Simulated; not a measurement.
An input (plane waves, PAW) for EuTe2, relaxed from a CdCl2-type start to space group Fm-3m (read at 0.02 Å) that has something wrong with it:

```yaml
crystal:
  lattice:
    - [2.711178275703, 1.565299507298, 4.4196066627]
    - [-2.711178275703, 1.565299507298, 4.4196066627]
    - [0.0, -3.130599014596, 4.4196066627]
  atoms:
    - { symbol: Eu, position: [0.0, 0.0, 0.0], spin: 6.0 }
    - { symbol: Te, position: [0.2499171022, 0.2499171022, 0.2499171022] }
    - { symbol: Te, position: [0.7500828978, 0.7500828978, 0.7500828978] }
basis:
  ecutwfc: 420
  ecutrho_ratio: 4
kpoints:
  mp_grid: { grid: [8, 8, 8] }
hamiltonian:
  xc: lda+u
  hubbard: { sites: [{ species: Eu, l: f, u_eff: 6.0 }] }
scf:
  occupations: { method: gaussian, width: 0.05 }
  max_iter: 80
output:
  forces: true
  stress: true
magnetization:
  spin_polarized: true
```

Launched as:
```sh
dft run input.yaml --threads 2 --pin off --max-ram 2662MiB --backend cpu --events-out ev --progress --plain --runs-dir out
```

**Question.** What is wrong with it?

**Answer.** An unknown functional. Against the sound input: hamiltonian.xc: "pbe" → "lda+u" (the cap on iterations is only a precaution).

What the program printed:

```
Error: YAML parse error: error: line 16 column 7: hamiltonian.xc: unknown variant `lda+u`, expected one of `lda`, `lda-pw`, `pw92`, `pbe`, `pbesol`, `rpbe`, `revpbe`, `blyp`, `pbe0`, `revpbe0`, `b3lyp`, `b3lyp5`, `hse06`, `wpbeh`, `hiss`, `lc_wpbe`, `cam_b3lyp`, `hf`, `r2scan`, `r2scanh`, `r2scan0`, `r2scan50`
  --> <input>:16:7
   |
```

The input was refused before any iteration. Run time: 0.02 s on 2 threads of Arm Neoverse V1, with other jobs on the host, peak memory 0.022 GiB. The run before the change (PBE+U (U_eff = 6 eV on Eu 4f), 420 eV, 8×8×8 mesh) gave:

| run | P (GPa) | gap on the mesh (eV) | cell moment (μB) | largest force component (eV/Å) |
| --- | --- | --- | --- | --- |
| sound | 0.0 | metal | 7.30 | 0.010 |

The two runs also differ in their start: the sound one had the moments 7.62, 0.00, 0.00 μB typed, and went on from the state of an earlier run.

This is a trial structure made by placing the elements on a prototype's sites, so it needn't be the stable form.

Of that run: The run wasn't fully tested for a lower electronic state. The moments were started parallel, and the real magnetic order may be another.
